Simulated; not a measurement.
CaS (CsCl type), relaxed with r2SCAN. It is cubic, Pm-3m (No. 221); a = 3.477 Å in the conventional setting, 21.02 Å³ an atom. Ca has 8 S at 3.01 Å; S has 8 Ca at 3.01 Å.

```cif
data_structure
_symmetry_space_group_name_H-M 'Pm-3m'
_symmetry_Int_Tables_number 221
_cell_length_a 3.4769
_cell_length_b 3.4769
_cell_length_c 3.4769
_cell_angle_alpha 90.000
_cell_angle_beta 90.000
_cell_angle_gamma 90.000
_cell_volume 42.03
loop_
_atom_site_label
_atom_site_type_symbol
_atom_site_symmetry_multiplicity
_atom_site_Wyckoff_symbol
_atom_site_fract_x
_atom_site_fract_y
_atom_site_fract_z
_atom_site_occupancy
Ca1 Ca 1 a 0.00000 0.00000 0.00000 1
S1 S 1 b 0.50000 0.50000 0.50000 1
```

The questions ask for values computed with an electronic-structure code on this geometry. No spin polarisation and no zero-point or thermal motion; the cell was built from a prototype and may be hypothetical.

Given (8×8×8 mesh): With PBE the gap is 1.34 eV and direct, at M.

Question: What does LDA give for the gap (8×8×8 mesh)?

Answer: The LDA gap is direct at M: 1.12 eV. The gap differs by -0.22 eV from PBE's.

Question: How does the gap change from PBE to DDH-PBE0 (6×6×6)?

Answer: The DDH-PBE0 gap is direct at M: 2.34 eV. The share of exact exchange is 0.157. The gap differs by +1.00 eV from PBE's.

Question: How does the gap change from PBE to r2SCAN0 (6×6×6)?

Answer: r2SCAN0 gives a direct gap of 3.25 eV at M. The gap differs by +1.91 eV from PBE's.

Question: Order these levels by the gap that they give, smallest first.
A. HSE06
B. PBE0
C. r2SCAN0
D. LDA
E. DDH-PBE0
F. PBE
G. r2SCAN

Answer: D (1.12 eV), F (1.34 eV), G (1.79 eV), A (2.26 eV), E (2.34 eV), B (2.96 eV), C (3.25 eV).

Question: How strongly does the crystal screen a field with clamped ions (PBE)?

Answer: The electronic dielectric tensor ε∞ is 6.38 in all directions. Born charges, averaged over directions: Ca +2.72, S -2.72 e.

Question: Relaxed again with PBEsol, is the cell stable at the zone centre, and where do its optical modes lie?

Answer: The optical mode at Γ lies at 129 cm⁻¹ without the longitudinal term. With the long-range field the highest mode reaches 304 cm⁻¹. By the program's warning the force constants, and with them frequencies and ε⁰, aren't converged on this mesh.

The meshes of the hybrids are coarse, so their gaps aren't converged to the digits shown.

Run but not listed, since they were read on a mesh alone, on too coarse a mesh, or into states of the vacuum: LC-ωPBE.

Timing: 12 timed runs behind this needed 0.79 to 50 s of wall time each (median 7.9 s), on 2 threads of AMD EPYC 7R43 (Zen 3). Of these: LDA single point, 0.79 s; PBE relaxation, 1.5 s; r2SCAN single point, 2.5 s; r2SCAN relaxation, 4.8 s; PBE0 single point, 28 s; r2SCAN0 single point, 50 s. Launch command: `dft run input.yaml --threads 2 --pin off --max-ram 2211MiB --backend cpu --events-out ev --progress --plain --runs-dir out`. Each time covers all that its run computed. The hosts were shared, and the program was a development build.
